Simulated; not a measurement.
Method: DFT PBE, scalar-relativistic, plane waves, PAW. All cells share a 420 eV cutoff and Γ-centred k meshes spaced at most about 0.3 Å⁻¹ (about 0.25 or finer for metals, 2π included). No spin polarisation.

Each guess is relaxed in cell and atoms at zero pressure, on a coarse mesh first where it starts far from rest and then on a converged one. The steps can't lower the symmetry of the start, but it can rise. Energies are static (0 K, no zero-point motion).

Two unrelaxed guesses for Si₂Sn₃:

A.

```
CELL_PARAMETERS angstrom
3.04326 0.00000 0.00000
-1.52163 2.63554 0.00000
0.00000 0.00000 14.28899
ATOMIC_POSITIONS crystal
Si 0.00000 0.00000 0.60000
Si 0.00000 0.00000 0.40000
Sn 0.00000 0.00000 0.80000
Sn 0.00000 0.00000 0.00000
Sn 0.00000 0.00000 0.20000
```

B.

```
CELL_PARAMETERS angstrom
3.20685 0.00000 0.00000
-1.60342 2.77721 0.00000
0.00000 0.00000 25.73670
ATOMIC_POSITIONS crystal
Si 0.33333 0.66667 0.05000
Si 0.33333 0.66667 0.45000
Si 0.66667 0.33333 0.55000
Si 0.66667 0.33333 0.95000
Sn 0.33333 0.66667 0.25000
Sn 0.33333 0.66667 0.65000
Sn 0.33333 0.66667 0.85000
Sn 0.66667 0.33333 0.15000
Sn 0.66667 0.33333 0.35000
Sn 0.66667 0.33333 0.75000
```

Problem. Which guess leads to the lower structure, and by how much?

Solution. B ends lower, by 172 meV/atom. A: P6/mmm at 22.9 Å³/atom → P6/mmm at 23.8 Å³/atom; B: P6_3/mmc at 22.9 Å³/atom → P6_3/mmc at 24.5 Å³/atom. Counting Si atoms around Sn (those within 1.25 times the shortest such distance or 1.15 times the sum of covalent radii, 1.27 where that leaves under three; a plus sign parts nearer from farther groups; the shortest distance is added where it exceeds 1.18 times the sum of covalent radii; a slash parts the counts of unlike sites), the end of A has Sn 1/2+12 from 5.9 Å and the end of B has Sn 2 from 4.8 Å/4 from 3.0 Å. End of A. Conventional cell: a = 3.109 Å, c = 14.186 Å. Around Si lie 1 Si at 2.39 Å, 1 Sn at 2.76 Å and 6 Si at 3.11 Å; Sn on a site of symmetry 6mm has 1 Si at 2.76 Å and 7 Sn at 3.11–3.14 Å; Sn on a site of symmetry 6/mmm has 8 Sn at 3.11–3.14 Å. End of B. Conventional cell: a = 3.645 Å, c = 21.297 Å. Si is surrounded by 3 Si at 2.36 Å, 3 Sn at 3.02 Å and 1 Sn at 3.24 Å; Sn on a site of symmetry -6m2 has 6 Sn at 3.36 Å and 6 Sn at 3.64 Å; Sn on a site of symmetry 3m has 3 Si at 3.02 Å, 1 Si at 3.24 Å, 3 Sn at 3.36 Å and 6 Sn at 3.64 Å.

Ends held by symmetry can be saddle points. Neither end is the lowest form computed: that has Si and Sn ordered on diamond sites, space group R-3m (No. 166) and lies 53 meV/atom below the better end. Even the lowest of the cells shown lies +0.21 eV/atom against the elements. Some types were kept out of the candidates beforehand, so the set may lack a known form.
